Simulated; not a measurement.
Relaxing lanthanum (simple cubic)

Method: DFT, RPBE, plane waves (420 eV) with PAW, scalar-relativistic. (PAW data from PBE, frozen cores regenerated.)

k-point mesh 9×9×9, Fermi-Dirac smearing 0.1 eV, no spin polarisation. Cell and atoms relax.

Starting structure:

```
La
1.0
     3.43156    0.00000    0.00000
     0.00000    3.43156    0.00000
     0.00000    0.00000    3.43156
La
1
Direct
  0.00000 0.00000 0.00000
```

Q: The pressure at the start is -0.8 GPa. By how much does the volume change?

A: From 40.41 to 38.82 Å³ per atom, -3.9 %. The final cell has a = 3.386 Å.

Q: How much energy does the relaxation gain?

A: 3.9 meV per atom.

The RPBE relaxation behind this took 2.5 s on 2 threads of Intel Xeon Platinum 8488C (Sapphire Rapids). The host was shared with other jobs. The program was a development build.
